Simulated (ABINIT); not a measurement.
A run of ABINIT 10.8.3 (patched build) is set up as follows.

The input run.abi:

```
# Pseudopotentials
pp_dirpath "./"
pseudos "Pd.GGA_PBE-JTH.xml, S.GGA_PBE-JTH.xml"

# Structure
structure "poscar:POSCAR"
natom 3

# Plane-wave basis
ecut 22.0
pawecutdg 44.0
pawxcdev 0

# k points
kptopt 1
ngkpt 9 9 6
nshiftk 1
shiftk 0.0 0.0 0.0

# Exchange and correlation
ixc 11

# Bands and occupations
nband 19
occopt 3
tsmear 0.05 eV

# SCF cycle
nstep 100
tolvrs 1.0e-9

# Output
iomode 3
prtwf 0
prteig 0
prtebands 0
prtden 1
prtvha 1
prtvclmb 1
prtpot 1
```

POSCAR

```
PdS2
1.0
    3.5879000000      0.0000000000      0.0000000000
   -1.7939500000      3.1072200000      0.0000000000
    0.0000000000      0.0000000000      4.8980300000
Pd S
1 2
Direct
    0.0000000000      0.0000000000      0.5000000000  Pd
    0.6666700000      0.3333300000      0.7956400000  S
    0.6666700000      0.3333300000      0.2043600000  S
```

Potentials or basis: JTH PAW PBE v2.0.

The run is started by

```sh
$ abinit run.abi > log 2>&1
```

Q: What does it give for the band gap on the k mesh?

A: None (metal or under the smearing width).

Q: What does it give for the pressure?

A: 3.5 GPa.

Forces on the atoms (eV/Å):
```
Pd   0.000  0.000  0.000
S    0.000  0.000 -0.030
S    0.000  0.000  0.030
```

The PBE single point behind this (3 atoms in its input) took 72 s (wall time) on one thread of Arm Neoverse V2. The host was shared, so the time is rough.
